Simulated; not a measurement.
## Sn2S3 at a changed volume: ³³S NMR of the central transition

Cell: an entry of the Crystallography Open Database (COD), relaxed with PBE at fixed cell and then changed (volume scaled by 1.04, ions relaxed).

Space group Pnma (No. 62); a = 8.9806, b = 3.7963, c = 14.2045 Å.

| site | Wyckoff | site symmetry | x | y | z |
| --- | --- | --- | --- | --- | --- |
| Sn1 | 4c | .m. | 0.1643 | 0.2500 | 0.9488 |
| Sn5 | 4c | .m. | 0.4828 | 0.7500 | 0.8327 |
| S9 | 4c | .m. | 0.2868 | 0.2500 | 0.7888 |
| S13 | 4c | .m. | 0.9812 | 0.7500 | 0.8932 |
| S17 | 4c | .m. | 0.3394 | 0.7500 | 0.0050 |

One atom of each set is listed.

Method: Kohn–Sham DFT, PBE, plane waves and PAW, scalar-relativistic, 420 eV cutoff, Γ-centred 4×9×3 k-points, Fermi–Dirac smearing 0.02 eV.

³³S has I = 3/2 and Q = -69.40 mb (Pyykkö 2018); at 35.2 T its Larmor frequency is ν₀ = 115.2 MHz. Only the quadrupole interaction is simulated: positions count from each site's isotropic chemical shift, and shift anisotropy, dipolar and J coupling are left out.

(1) Give C_Q, η, the quadrupolar product P_Q = |C_Q|(1 + η²/3)^½, the second-order isotropic shift and the breadth of the pattern (static powder) for each S site.

## Answers

(1) 

| site | first shell | C_Q (MHz) | η | P_Q (MHz) | δ_QIS (ppm) | breadth (kHz) |
| --- | --- | --- | --- | --- | --- | --- |
| S9 | 3 Sn at 2.53–2.66 Å | -9.37 | 0.26 | 9.47 | -169 | 122 |
| S13 | 3 Sn at 2.60–2.63 Å; also 1 Sn at 3.21 Å | 7.40 | 0.36 | 7.56 | -108 | 82.0 |
| S17 | 3 Sn at 2.59–2.77 Å | 9.20 | 0.97 | 10.5 | -210 | 181 |

δ_QIS = −(ν_Q²/30ν₀²)[I(I+1) − 3/4](1 + η²/3) × 10⁶ ppm with ν_Q = 3|C_Q|/[2I(2I−1)]; it falls as 1/B₀² in ppm, and the breadth as 1/B₀ in kHz.

Without spin–orbit coupling (the program notes it for Sn) the gradients can shift by some per cent, and by up to a factor of two, as the program warns.

The relaxation (5 steps) took 2.3 min of wall time (9.2 min of CPU time) and 2.3 GiB at its peak, on 4 threads of Arm Neoverse V1 (aarch64; 8 cores open to the job, memory cap 8.0 GiB, no GPU), a shared host with a load of 0.6 a core.
